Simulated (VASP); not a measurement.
## ScAlN2 in VASP 6.6.1, single-point calculation

INCAR

```
PREC = Accurate
EDIFF = 1E-7
LASPH = .TRUE.
ISMEAR = -1
LCHARG = .FALSE.
NELM = 94
IBRION = -1
ENCUT = 800
GGA = PE
LWAVE = .FALSE.
NBANDS = 20
ISIF = 2
SIGMA = 0.02
LREAL = .FALSE.
NSW = 0
```

KPOINTS

```
KPOINTS created by Atomic Simulation Environment
0
Gamma
12 12 6
0 0 0
```

POSCAR

```
Al Sc N
 1.0000000000000000
     3.3342578767054487   -0.0000000000288675    0.0000000000000000
    -1.6671289383277244    2.8875520240097154    0.0000000000000000
     0.0000000000000000    0.0000000000000000    5.1852430467000001
 Al  Sc  N
   1   1   2
Cartesian
  0.0000000000166665  1.9250346826635210 -0.0033719471298004
  1.6671289383610577  0.9625173413173268  2.5177234774288193
  0.0000000000166665  1.9250346826635210  1.8772706283074652
  1.6671289383610577  0.9625173413173268  4.6825531731185182
```

The recommended PBE PAW datasets give the neutral cell 24 valence electrons.

Command

```
mpirun -np 1 vasp_std
```

Q: How does this run end, and what does it give?

A: It converged. Results: gap between bands v and c on the k mesh 3.19 eV; least direct gap on the k mesh 3.19 eV; pressure 1.4 GPa; largest force 0.13 eV/Å. Band v is the last that the valence electrons fill when counted band by band, and c is the next.

OSZICAR

```
N       E                     dE             d eps       ncg     rms          rms(c)
DAV:   1     0.299103913091E+03    0.29910E+03   -0.15092E+04  4000   0.169E+03
DAV:   2    -0.369300069635E+01   -0.30280E+03   -0.29337E+03  4036   0.446E+02
DAV:   3    -0.386892242499E+02   -0.34996E+02   -0.34023E+02  5852   0.148E+02
DAV:   4    -0.400189355305E+02   -0.13297E+01   -0.13257E+01  6200   0.311E+01
DAV:   5    -0.400318529876E+02   -0.12917E-01   -0.12913E-01  5040   0.288E+00    0.189E+01
DAV:   6    -0.324573450931E+02    0.75745E+01   -0.34750E+01  6648   0.515E+01    0.723E+00
DAV:   7    -0.324392526137E+02    0.18092E-01   -0.18163E+00  5920   0.130E+01    0.523E+00
DAV:   8    -0.324045870795E+02    0.34666E-01   -0.22547E-01  6372   0.547E+00    0.594E-01
DAV:   9    -0.324018514621E+02    0.27356E-02   -0.10959E-02  6312   0.129E+00    0.483E-01
DAV:  10    -0.324012112809E+02    0.64018E-03   -0.14027E-02  6396   0.119E+00    0.173E-01
DAV:  11    -0.324010576150E+02    0.15367E-03   -0.10439E-03  5524   0.264E-01    0.733E-02
DAV:  12    -0.324010468248E+02    0.10790E-04   -0.23044E-04  6432   0.156E-01    0.118E-02
DAV:  13    -0.324010481405E+02   -0.13157E-05   -0.12683E-05  6076   0.382E-02    0.519E-03
DAV:  14    -0.324010487650E+02   -0.62450E-06   -0.12053E-06  4580   0.105E-02    0.346E-03
DAV:  15    -0.324010487019E+02    0.63108E-07   -0.53272E-07  5560   0.667E-03
   1 F= -.32401049E+02 E0= -.32401049E+02  d E =-.659034E-11
```

On sound settings PBE gives a gap of 3.19 eV on its mesh and a pressure of 1.3 GPa for the intended cell.

Timing: the VASP run behind this (4 atoms in its input) needed 66 s of wall time on one MPI rank of Intel Xeon 6975P-C. The host was shared with other jobs, which can slow a run.
